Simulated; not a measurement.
Stiffness of CsI from strained cells

```yaml
crystal:
  lattice:
    - [0.00000, 3.92710, 3.92710]
    - [3.92710, 0.00000, 3.92710]
    - [3.92710, 3.92710, 0.00000]
  atoms:
    - { symbol: Cs, position: [0.00000, 0.00000, 0.00000] }
    - { symbol: I, position: [0.50000, 0.50000, 0.50000] }
```

Atom numbers follow the list: Cs1, I2.

Conventional cell: a = 7.854 Å, b = 7.854 Å, c = 7.854 Å, α = 90.00°, β = 90.00°, γ = 90.00°. Cs (atom 1) is surrounded by 6 I at 3.93 Å. I (atom 2) has 6 Cs at 3.93 Å as nearest neighbours.

The cell was built from the rocksalt type and relaxed in the same program, and has space group Fm-3m; it needn't be a known or the stable phase.

Spin–orbit coupling is left out, though it moves levels of the heavy atoms by tenths of an eV or more.

All numbers below come from DFT, PBE, all-electron LAPW, scalar-relativistic.

The runs use a Γ-centred 9×9×9 k mesh, Fermi–Dirac smearing of 0.05 eV, basis error target 0.25 meV/atom, no spin polarisation.

The unstrained cell is at 0.01 GPa. Large strains and very small stresses are left out. Each strain is applied once, with fractional coordinates held (clamped ions), and σ below is the change of stress, positive in tension. One finite strain gives stress–strain coefficients at this pressure with an error of the order of the strain times third-order constants, a few per cent for each per cent of strain.

Q: With z strained by -1.5 % at fixed volume, the run gives σzz − σxx = -0.39 GPa and εzz − εxx = -0.0226. Which stiffness follows?

A: C11 − C12 = (σzz − σxx)/(εzz − εxx) = 17 GPa.

Q: Scaling the volume by 0.9700 and 1.0300 gives 0.28 GPa and -0.22 GPa. Combine this with the best C11 − C12 to estimate C11 and C12.

A: B = −ΔP/Δln V = 8.3 GPa = (C11 + 2 C12)/3; with C11 − C12 = 17.4 GPa, C11 = B + (2/3)(C11 − C12) = 20 GPa and C12 = B − (C11 − C12)/3 = 3 GPa.

Time and hardware: 4 timed runs behind this (inputs of 2 atoms) took 9.7 to 19 s of wall time each, on one thread of Arm Neoverse V2. Launch command: `dft run input.yaml --threads 1 --pin off --max-ram 2048MiB --backend cpu --events-out ev --progress --plain --runs-dir out`. The hosts were shared, so the times are rough. The program was a development build.
